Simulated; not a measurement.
The cell below belongs to a search over invented structures; it isn't taken from experiment.

Input and command of a plane-wave DFT calculation:

```yaml
crystal:
  lattice:
    - [3.8567228266, 0.0, 0.0]
    - [0.0, 3.8567228266, 0.0]
    - [0.0, 0.0, 7.75007019]
  atoms:
    - { symbol: La, position: [0.0, 0.5, 0.323707499] }
    - { symbol: La, position: [0.5, 0.0, 0.676292501] }
    - { symbol: Ni, position: [0.0, 0.0, 0.0] }
    - { symbol: Ni, position: [0.5, 0.5, 0.0] }
    - { symbol: B, position: [0.0, 0.5, 0.8539719451] }
    - { symbol: B, position: [0.5, 0.0, 0.1460280549] }
    - { symbol: "N", position: [0.0, 0.5, 0.6647238796] }
    - { symbol: "N", position: [0.5, 0.0, 0.3352761204] }
basis:
  ecutwfc: 420
kpoints:
  mp_grid: { grid: [8, 8, 4] }
hamiltonian:
  xc: pbe
scf:
  occupations: { method: gaussian, width: 0.1 }
output:
  forces: true
  stress: true
  eigenvalues: true
relax:
  adjacent_minimum: "off"
  f_tol: 0.01
  max_steps: 30
  cell: { stress_tol: 0.1, fix: [volume] }
```

```bash
dft run input.yaml --threads 1 --pin off --max-ram 2560MiB --backend cpu --events-out ev --progress --plain --runs-dir out
```

Processor: Arm Neoverse V1, 1 thread, on a host shared with other jobs.

Problem. Estimate time, memory and problem size.

Solution. About 2.3 min, peak memory 0.52 GiB. It solves 45 bands at 45 k points (after reduction by symmetry) with about 2281 plane waves, in 49 SCF iterations over 7 ionic steps.
